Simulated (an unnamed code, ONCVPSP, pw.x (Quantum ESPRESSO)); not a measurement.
silicon (Si): does the ONCV potential hold in the solid?

```json
{
  "Element": "Si (Z = 14)",
  "Generator": "ONCVPSP 4.0.1.1 (patched build)",
  "Type": "optimised norm-conserving Vanderbilt (ONCV)",
  "Functional": "PBE",
  "Relativity": "scalar-relativistic",
  "Frozen core": "[Ne]",
  "Valence charge": "4",
  "Reference configuration": "3s2 3p2",
  "Partial waves": "3s: rc 1.50 bohr, ncon 5, nbas 8, qcut 3.5 1/bohr, 2 projectors, debl 1.6 Ha; 3p: rc 2.00 bohr, ncon 4, nbas 9, qcut 3.8 1/bohr, 2 projectors, debl 1.1 Ha; d scattering state at 0.09 Ha: rc 1.80 bohr, ncon 4, nbas 8, qcut 6 1/bohr, 2 projectors, debl 3.2 Ha",
  "Local potential": "polynomial inside 1.05 bohr (lpopt 2, dvloc0 0 Ha)",
  "Core correction": "Teter function fitted to the true core (icmod 2), fcfact 0.55"
}
```

Crystal test: diamond Si in pw.x 7.5, no spin, 8³ k-points, Fermi–Dirac smearing 0.01 Ry, cutoffs 160/640 Ry. The lattice is a test structure that the element need not adopt, and mesh and smearing are coarse.

pw.x input:

```
&control
  calculation='scf', prefix='x', pseudo_dir='./', outdir='./tmp', tstress=.true., disk_io='low'
/
&system
  ibrav=0, nat=2, ntyp=1, ecutwfc=160, ecutrho=640, nbnd=11,
  occupations='smearing', smearing='fd', degauss=0.01
/
&electrons
  conv_thr=1e-09, mixing_beta=0.4, electron_maxstep=70
/
ATOMIC_SPECIES
Si 1.0 Si.UPF
CELL_PARAMETERS angstrom
  0.00000000 2.73520428 2.73520428
  2.73520428 0.00000000 2.73520428
  2.73520428 2.73520428 0.00000000
ATOMIC_POSITIONS crystal
Si 0.0000 0.0000 0.0000
Si 0.2500 0.2500 0.2500
K_POINTS automatic
8 8 8 0 0 0
```

```bash
pw.x < Si.scf.in > Si.scf.out
```

Q: How does the run end?

A: It converges; the pressure is -0.31 GPa against -0.05 GPa from all-electron LAPW.  The log shows:

```
     number of electrons       =         8.00
     number of Kohn-Sham states=           11
     kinetic-energy cutoff     =     160.0000  Ry
     charge density cutoff     =     640.0000  Ry
     scf convergence threshold =      1.0E-09
     Exchange-correlation= PBE
     number of k points=    29  Fermi-Dirac smearing, width (Ry)=  0.0100
     iteration #  1     ecut=   160.00 Ry     beta= 0.40
     total energy              =     -20.45076682 Ry
     estimated scf accuracy    <       0.05490526 Ry
     iteration #  2     ecut=   160.00 Ry     beta= 0.40
     total energy              =     -20.44820219 Ry
     estimated scf accuracy    <       0.01567382 Ry
     iteration #  3     ecut=   160.00 Ry     beta= 0.40
     total energy              =     -20.44896033 Ry
     estimated scf accuracy    <       0.00019417 Ry
     iteration #  4     ecut=   160.00 Ry     beta= 0.40
     c_bands:  1 eigenvalues not converged
     c_bands:  1 eigenvalues not converged
     total energy              =     -20.44903296 Ry
     estimated scf accuracy    <       0.00000091 Ry
     iteration #  5     ecut=   160.00 Ry     beta= 0.40
     total energy              =     -20.44903402 Ry
     estimated scf accuracy    <       0.00000010 Ry
     iteration #  6     ecut=   160.00 Ry     beta= 0.40
     total energy              =     -20.44903405 Ry
     estimated scf accuracy    <       0.00000002 Ry
     iteration #  7     ecut=   160.00 Ry     beta= 0.40
     the Fermi energy is     6.2714 ev
!    total energy              =     -20.44903406 Ry
     estimated scf accuracy    <          3.7E-10 Ry
     smearing contrib. (-TS)   =      -0.00027252 Ry
     The total energy is F=E-TS. E is the sum of the following terms:
     one-electron contribution =       4.84325030 Ry
     hartree contribution      =       1.11844949 Ry
     xc contribution           =      -9.73560725 Ry
     ewald contribution        =     -16.67485408 Ry
     convergence has been achieved in   7 iterations
          total   stress  (Ry/bohr**3)                   (kbar)     P=       -3.07
```

One of the runs behind this, made with ONCVPSP, took 4.7 s on one thread of Arm Neoverse N1. Launch command: `oncvpsp.x < Si.dat > Si.out`. The host was shared with other jobs, which can slow a run.
